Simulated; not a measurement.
The cell was built from the rocksalt type and relaxed in the same program; it needn't be a known or the stable phase. The listed cell was then made from it by scaling, straining or moving an atom.

YbN: DFT, PBE, all-electron PAW with datasets made for the crystal, scalar-relativistic. What sets it apart from a plain run of this crystal: atom 1 (Yb) moved by (0.0500, 0.0000, 0.0000) Å.

Command: `dft run input.yaml --threads 1 --pin off --max-ram 2048MiB --backend cpu --events-out ev --progress --plain --runs-dir out` The run took 79 s on 1 thread of Arm Neoverse V2, with other jobs on the host, peak memory 0.98 GiB.

```yaml
crystal:
  lattice:
    - [0.0, 2.4004714609, 2.4004714609]
    - [2.4004714609, 0.0, 2.4004714609]
    - [2.4004714609, 2.4004714609, 0.0]
  atoms:
    - { symbol: Yb, position: [-0.0104146208, 0.0104146208, 0.0104146208] }
    - { symbol: "N", position: [0.5, 0.5, 0.5] }
kpoints:
  mp_grid: { grid: [14, 14, 14] }
scf:
  occupations: { method: fermi_dirac, width: 0.08 }
hamiltonian:
  xc: pbe
  pseudopotentials: { kind: all_electron, datasets: crystal }
output:
  forces: true
  stress: true
  eigenvalues: true
  efg: { contact_densities: true }
```

Output (standing set-up lines are left out):

```
hamiltonian.pseudopotentials.datasets: crystal makes datasets for this crystal and solves the spheres of its atoms anew in each pass: cutoff 340.0 eV, the density's 1360.0 eV; for an error of 0.50 meV an atom under PBE, 1.0 meV for the cell; an energy difference from a run of another recipe may be off by several times the error for the cell, under r2SCAN by more, where some 0.1 meV an atom stays at smaller errors; N in spheres of 1.005 Å, 5 of its electrons in bands; Yb in spheres of 1.344 Å, 24 of its electrons in bands
Pseudopotential: Yb, paw, valence charge 24, recommended cutoff 340 eV (normal), Koelling and Harmon's equation, gaussian nucleus
Pseudopotential: N, paw, valence charge 5, recommended cutoff 340 eV (normal), Koelling and Harmon's equation, gaussian nucleus
Basis set: ecut = 340 eV, 411 PW (Γ), exchange–correlation on 48×48×48 points (8 copies of the dense FFT grid, shifted against one another)
Symmetry: 8 space group operations
Space group: I4mm (ITA 107), of the structure as read, at distance tolerance 3.0e-5 Å
k-points: 244 of 2744 (time reversal used)
PAW one-centre angular grid: Yb, 590 points (default); XC on its mesh's 1819 points in the sphere
PAW one-centre angular grid: N, 110 points (default); XC on its mesh's 1959 points in the sphere
iter 1 solved again at ethr=1.00e-1 eV; its pass at ethr=1.00e-1 eV (dr2=5.95e1 eV) is discarded
SCF iter   1: F=—  HF=-384044.680912 eV  |F-HF|=—  |Δ(HF+E_count)|=         —  Δρ=4.31e-1  dr2=6.08e1  ethr=1.00e-1  ⟨swp⟩=2.0  Hψ=43336  notcnv=0
automatic band count: the SCF goes on with 23 bands, as 19 were too few: the levels above may hold too much charge
preconditioner: auto → Kerker (q_TF=auto, 2.750 Å⁻¹)  [metal: Δε(μ)=0.001 eV  Ē_g=14.588 eV  σ=0.080 eV  W_gap=0.00  n_scr=14 (ndim 8)  ℏωp=36.7 eV  f_vac=0.000  D(μ)=13.60/eV (n_scr^D=386)]
SCF iter   2: F=—  HF=-384064.685648 eV  |F-HF|=—  |Δ(HF+E_count)|=    2.00e1  Δρ=2.63e-1  dr2=1.62e1  ethr=1.00e-1  ⟨swp⟩=3.0  Hψ=16123  notcnv=0  defer=1  recentre
SCF iter   3: F=—  HF=-384038.888856 eV  |F-HF|=—  |Δ(HF+E_count)|=    2.58e1  Δρ=1.24e-1  dr2=3.40e0  ethr=5.60e-2  ⟨swp⟩=3.0  Hψ=13443  notcnv=0  defer=1
SCF iter   4: F=—  HF=-384036.273667 eV  |F-HF|=—  |Δ(HF+E_count)|=    2.62e0  Δρ=9.53e-2  dr2=3.89e0  ethr=1.17e-2  ⟨swp⟩=3.0  Hψ=13188  notcnv=0
iter 5 solved again at ethr=9.01e-4 eV; its pass at ethr=1.17e-2 eV (dr2=2.61e-1 eV) is discarded
SCF iter   5: F=—  HF=-384035.666424 eV  |F-HF|=—  |Δ(HF+E_count)|=   6.07e-1  Δρ=3.11e-2  dr2=2.60e-1  ethr=9.01e-4  ⟨swp⟩=2.0  Hψ=22136  notcnv=0  defer=1
SCF iter   6: F=—  HF=-384035.646952 eV  |F-HF|=—  |Δ(HF+E_count)|=   1.95e-2  Δρ=1.23e-2  dr2=4.83e-2  ethr=8.96e-4  ⟨swp⟩=2.5  Hψ=11364  notcnv=0  defer=3
SCF iter   7: F=—  HF=-384035.674359 eV  |F-HF|=—  |Δ(HF+E_count)|=   2.74e-2  Δρ=2.12e-2  dr2=1.21e-1  ethr=1.66e-4  ⟨swp⟩=2.2  Hψ=14076  notcnv=0  defer=9
SCF iter   8: F=—  HF=-384035.671731 eV  |F-HF|=—  |Δ(HF+E_count)|=   2.63e-3  Δρ=1.89e-2  dr2=1.00e-1  ethr=1.66e-4  ⟨swp⟩=2.0  Hψ=9420  notcnv=0
SCF iter   9: F=—  HF=-384035.660343 eV  |F-HF|=—  |Δ(HF+E_count)|=   1.14e-2  Δρ=9.15e-3  dr2=2.33e-2  ethr=1.66e-4  ⟨swp⟩=2.0  Hψ=9280  notcnv=0  defer=1
SCF iter  10: F=—  HF=-384035.654815 eV  |F-HF|=—  |Δ(HF+E_count)|=   5.53e-3  Δρ=1.52e-3  dr2=7.60e-4  ethr=8.02e-5  ⟨swp⟩=2.0  Hψ=9577  notcnv=0  defer=1
SCF iter  11: F=—  HF=-384035.657144 eV  |F-HF|=—  |Δ(HF+E_count)|=   2.33e-3  Δρ=6.18e-4  dr2=5.70e-5  ethr=2.62e-6  ⟨swp⟩=2.0  Hψ=12686  notcnv=0  defer=1
SCF iter  12: F=—  HF=-384035.657162 eV  |F-HF|=—  |Δ(HF+E_count)|=   1.73e-5  Δρ=8.66e-4  dr2=2.09e-4  ethr=1.96e-7  ⟨swp⟩=2.0  Hψ=12697  notcnv=0  defer=1
SCF iter  13: F=—  HF=-384035.657149 eV  |F-HF|=—  |Δ(HF+E_count)|=   1.23e-5  Δρ=4.19e-4  dr2=5.46e-5  ethr=1.96e-7  ⟨swp⟩=3.0  Hψ=10065  notcnv=0  defer=1
SCF iter  14: F=—  HF=-384035.657154 eV  |F-HF|=—  |Δ(HF+E_count)|=   4.73e-6  Δρ=4.26e-4  dr2=6.18e-5  ethr=1.88e-7  ⟨swp⟩=3.0  Hψ=10401  notcnv=0
SCF iter  15: F=—  HF=-384035.657144 eV  |F-HF|=—  |Δ(HF+E_count)|=   1.01e-5  Δρ=1.60e-4  dr2=8.73e-6  ethr=1.88e-7  ⟨swp⟩=2.0  Hψ=9266  notcnv=0
SCF iter  16: F=—  HF=-384035.657140 eV  |F-HF|=—  |Δ(HF+E_count)|=   3.99e-6  Δρ=3.34e-5  dr2=3.93e-7  ethr=3.01e-8  ⟨swp⟩=2.0  Hψ=9265  notcnv=0
SCF iter  17: F=-384035.657140 eV  HF=-384035.657140 eV  |F-HF|=9.31e-10  |Δ(HF+E_count)|=   4.73e-8  Δρ=3.03e-6  dr2=2.15e-9  ethr=1.36e-9  ⟨swp⟩=2.0  Hψ=9267  notcnv=0
SCF 1 converged in 17 iterations: F = -384035.657139 eV  dr2 = 2.15e-9
  Residual-converged pass: ⟨swp⟩=3.1  Hψ=11864  notcnv=0  max |occ|·‖R‖ = 5.3e-6 eV (tolerance 5.3e-6 eV)  dr2=2.16e-9  dr2_onsite=3.49e-9  max |Δocc| = 2.5e-9
  greatest PAW one-centre occupation: 0.994 electrons in one spin orbital (limit 2), on the Yb atom at site 0 (counted from 0), in its partial waves of l = 0
SCF converged after 17 iterations
Free energy (F): -384035.657139 eV
Harris-Foulkes:  -384035.657139 eV  (|F-HF|=9.31e-10)
Internal energy: -384035.576126 eV  (E = F + TS)
E sigma→0 (E₀):  -384035.616633 eV
Entropy (-TS):   -0.081012 eV (-40.506 meV/atom)
Past the cutoff: the bands carry plane waves up to 1.75 times it, of which those up to 1.5 times it add -0.000845 eV an atom, each by itself; the spheres take 0.000157 eV an atom off the energy for waves past 1.75 times it
By the cutoff:   a pressure is off by up to 0.006 GPa (1.2 times the spheres' own share and the shells' term, over an atom's volume, and 0.004 GPa: a bound that held against runs at twice the plane waves)
Past the cutoffs: a stress includes 0.0040 GPa for waves and charges beyond them, in addition to the slope of what the spheres take
In the spheres:  the bands' charges fall short by 1.4e-7 e at most (sound up to 1e-3)
Fermi energy:    17.084840 eV
--- Per-component energies (eV) ---
  The terms above E_closure are by the made datasets' own strengths, without shells solved beside the bands.
--- Forces (eV/Å), atoms counted from 1 ---
  atom   1  Yb    -0.19704982    -0.00000000     0.00000000
  atom   2  N      0.19704473     0.00000000     0.00000000
  max |Σ_I F_I| component: 5.09e-6 eV/Å
--- Stress (GPa, compression-positive) ---
        0.427190       0.000000       0.000000
        0.000000      -0.018442       0.000000
        0.000000       0.000000      -0.018442
  P = ⅓ Tr σ = 0.1301 GPa (1.301 kbar)
--- PAW observables at the nuclei: V_zz in 10²¹ V/m², potentials from the cell's mean, atoms counted from 1 ---
  atom   1  Yb V_zz =    -0.150731   η = 0.0000   by run symmetry: allowed
            electrostatic potential = -13563.970831 V   contact ρ = 6426398.904323 e/Å³
  atom   2  N  V_zz =    +0.003262   η = 0.0000   by run symmetry: allowed
            electrostatic potential = -523.853798 V   contact ρ = 1416.377000 e/Å³
--- Band table (eV; the first three rows and the last of 244) ---
  k-point 0: bands = ["-33.7224", "-5.5160", "-5.5130", "-5.5130", "3.6082", "15.6655", "15.6675", "15.6675", "16.4897", "16.6652", "16.6652", "16.6656", "17.9955", "17.9955", "17.9975", "21.0541", "21.2556", "21.2794", "21.2794", "23.5426"]
  k-point 1: bands = ["-33.7196", "-5.5700", "-5.5187", "-5.5170", "3.7044", "15.5463", "15.6435", "15.6447", "16.4923", "16.6561", "16.6563", "16.6656", "17.7156", "17.8449", "17.8610", "21.2261", "21.3866", "21.4213", "21.5073", "23.8145"]
  k-point 2: bands = ["-33.7119", "-5.7214", "-5.5297", "-5.5280", "3.9725", "15.1640", "15.5674", "15.5689", "16.4998", "16.6323", "16.6325", "16.6664", "17.2514", "17.4982", "17.5108", "21.3120", "21.8106", "21.8211", "22.3163", "24.5362"]
  k-point 243: bands = ["-33.6483", "-6.1010", "-5.9964", "-5.8700", "4.8024", "14.6395", "15.3289", "15.3896", "16.5444", "16.5535", "16.5570", "16.5929", "16.6061", "16.6779", "16.8263", "21.3132", "22.8812", "26.0021", "27.0004", "27.1288"]
```

Semilocal functionals without a Hubbard term describe localised f shells poorly; where the shell is localised, the real material differs.
